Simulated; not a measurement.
An ordered 4-atom cell of ZnCdS₂ on the zincblende lattice (P-4m2), relaxed with r2SCAN: 11 runs in a PAW code, each a construction of maximally localised Wannier functions. The symmetry is P-4m2 (No. 115, tetragonal); conventional cell a = 3.957 Å, c = 5.700 Å, 22.32 Å³ an atom. Zn has 4 S at 2.35 Å; S has 2 Zn at 2.35 Å and 2 Cd at 2.53 Å; Cd has 4 S at 2.53 Å. No spin polarisation. The prototype was imposed, so other structures may be more stable.

```yaml
crystal:
  lattice:
    - [3.95734, 0.00000, 0.00000]
    - [0.00000, 3.95734, 0.00000]
    - [0.00000, 0.00000, 5.70013]
  atoms:
    - { symbol: Zn, position: [0.00000, 0.00000, 0.00000] }
    - { symbol: S, position: [0.00000, 0.50000, 0.22403] }
    - { symbol: Cd, position: [0.50000, 0.50000, 0.50000] }
    - { symbol: S, position: [0.50000, 0.00000, 0.77597] }
```

Windows count from the top of the filled bands; a dash means that no such window was set (without an outer window there is no disentanglement).

| functional | SCF mesh | trial orbitals | functions | mesh | window (eV) | frozen (eV) | Ω total (Å²) | Ω invariant (Å²) | largest spread (Å²) | least projectability | interpolation miss of the model's filled bands (eV, to the nearest computed level) |
| --- | --- | --- | --- | --- | --- | --- | --- | --- | --- | --- | --- |
| PBE | 6×6×4 | S s, S p | 8 | 4×4×4 | – | – | 16.41 | 15.70 | 2.11 | 0.73 | 0.198 |
| PBE | 6×6×4 | S s, S p | 8 | 4×4×2 | – | – | 15.50 | 14.73 | 2.00 | 0.73 | 0.251 |
| PBE | 6×6×4 | S s, S p | 8 | 6×6×4 | – | – | 17.27 | 16.64 | 2.23 | 0.73 | 0.073 |
| PBE | 6×6×4 | S p | 6 | 4×4×4 | – | – | 16.43 | 16.03 | 2.76 | 0.68 | 0.203 |
| PBE | 6×6×4 | Cd d, Zn d, S p | 16 | 4×4×4 | – | – | 17.46 | 16.77 | 2.07 | 0.78 | 0.201 |
| PBE | 6×6×4 | Cd d, Zn d | 10 | 4×4×4 | – | – | 9.52 | 9.31 | 1.27 | 0.80 | 0.037 |
| r2SCAN | 6×6×4 | S s, S p | 8 | 4×4×4 | – | – | 16.03 | 15.30 | 2.06 | 0.74 | 0.160 |
| r2SCAN | 6×6×4 | Cd d, Zn d, S p | 16 | 4×4×4 | – | – | 17.07 | 16.43 | 2.02 | 0.80 | 0.162 |
| r2SCAN | 6×6×4 | S p | 6 | 4×4×4 | – | – | 16.02 | 15.65 | 2.70 | 0.70 | 0.165 |
| HSE06 | 4×4×4 | S s, S p | 8 | 4×4×4 | – | – | 14.47 | 13.74 | 1.83 | 0.79 | – |
| HSE06 | 4×4×4 | S p | 6 | 4×4×4 | – | – | 14.38 | 14.11 | 2.42 | 0.75 | – |

A dash in the last column means that the miss wasn't evaluated.

For S s, S p with PBE the spread goes 15.50 Å² (4×4×2), 16.41 Å² (4×4×4), 17.27 Å² (6×6×4): finite differences on a coarse mesh understate it.

The runs are scalar-relativistic, without spin-orbit coupling.

Timing: 11 timed runs behind this (inputs of 4 atoms) needed 4.4 s to 1.7 min of wall time each (median 5.2 s), on 4 threads of Arm Neoverse V2. Launch command: `dft run input.yaml --threads 4 --pin off --max-ram 3686MiB --backend cpu --events-out ev --progress --plain --runs-dir out`. The hosts were shared with other jobs. The program was a development build.
